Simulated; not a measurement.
Free-standing sheet of LuIBr, relaxed with PBE+D3(BJ):

```yaml
crystal:
  lattice:
    - [3.84598, 0.00000, 0.00000]
    - [-1.92299, 3.33072, 0.00000]
    - [0.00000, 0.00000, 32.00000]
  periodic: [true, true, false]
  atoms:
    - { symbol: Lu, position: [0.00000, 0.00000, 0.50251] }
    - { symbol: Br, position: [0.33333, 0.66667, 0.55898] }
    - { symbol: I, position: [0.33333, 0.66667, 0.43850] }
```

All runs: unnamed code, plane waves and PAW. First level: PBE+D3(BJ), scalar-relativistic. Cutoff 420 eV; k points 12×12×1 on the computed 3-atom cell (Γ-centred); Gaussian smearing, width 0.01 eV; collinear spin with starting moments 0.3 0.0 0.0 μB. The sheet is isolated along c (Coulomb cut-off).

```json
{
  "Band gap on the sampled k points": "0.16 eV",
  "Least direct gap": "0.82 eV",
  "Ionisation potential from the Kohn-Sham band edge": "3.68 eV (top face), 3.48 eV (bottom face)",
  "Electron affinity from the Kohn-Sham band edge": "3.52 eV (top face), 3.32 eV (bottom face)",
  "Nature of the gap": "between opposite spins; within one spin it is 1.22 eV (up) and 2.61 eV (down) at most",
  "Moment": "1.00 μB per cell"
}
```

(1) What does r2SCAN give at the same atoms (12×12×1 mesh, 500 eV)?

The state reached may not be the lowest one. Spin-orbit coupling is left out, which matters for the bands of heavy elements. The sheet is a generated trial structure of the 1H type, which may not exist. Gaps are read on the k points sampled, so a band crossing between them can be missed.

Answers

(1) Band gap on the sampled k points 0.50 eV; least direct gap 1.12 eV; ionisation potential from the Kohn-Sham band edge 3.95 eV (top face), 3.76 eV (bottom face); electron affinity from the Kohn-Sham band edge 3.45 eV (top face), 3.26 eV (bottom face); nature of the gap between opposite spins; within one spin it is 1.77 eV (up) and 2.97 eV (down) at most; moment 1.00 μB per cell.

Wall time of the runs with 3 atoms in the input: PBE+D3(BJ) cell relaxation, 67 s; r2SCAN single point, 69 s. They ran on 4 threads of Arm Neoverse V1. Launch command: `dft run input.yaml --threads 4 --pin off --max-ram 10240MiB --backend cpu --events-out ev --progress --plain --runs-dir out`. This isn't a like-for-like benchmark. The hosts were shared, so the times are rough. The program was a development build.
